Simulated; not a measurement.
# HgS: the effect of exact exchange

The system is HgS.

```xyz
2
Lattice="3.8424 0.0000 0.0000 -1.9212 3.3276 0.0000 0.0000 0.0000 3.4918" Properties=species:S:1:pos:R:3 pbc="T T T"
Hg    0.0000    0.0000    0.0000
S     0.0000    2.2184    1.7459
```

The cell was built by a generator and needn't be a form met in nature.

Alike in all runs:

* Program: an electronic-structure code
* Task: single point
* Functional: HSE06 form with a typed share of exact exchange
* Potentials or basis: built-in PAW
* Cutoff: 420 eV (not typed: the program's choice for these potentials)
* k mesh: 4 × 4 × 4
* Occupations: fermi-dirac, width 0.05 eV
* Spin: no spin polarisation

**Question.** One run gave: pressure -3.3 GPa. Which exact exchange did it use?
A. 0.2
B. 0.4
C. 0.3
D. 0.25
E. 0.05

**Answer.** B.

```csv
exact exchange,pressure (GPa)
0.05,-0.6
0.1,-1.0
0.15,-1.5
0.2,-1.9
0.25,-2.3
0.3,-2.5
0.4,-3.3
0.5,-4.1
```

Caveats: all runs use coarse meshes; the PAW data sets come from PBE, with cores solved anew for the run's functional, which leaves a small shift of forces and pressure; the thresholds are loose for stress.

Cost: 8 timed runs behind this (inputs of 2 atoms) took 6.6 to 12 s of wall time each (median 10 s), on one NVIDIA H100 GPU, with 2 threads of AMD EPYC 7R13 (Zen 3). The hosts were shared, so the times are rough. The program was a development build.
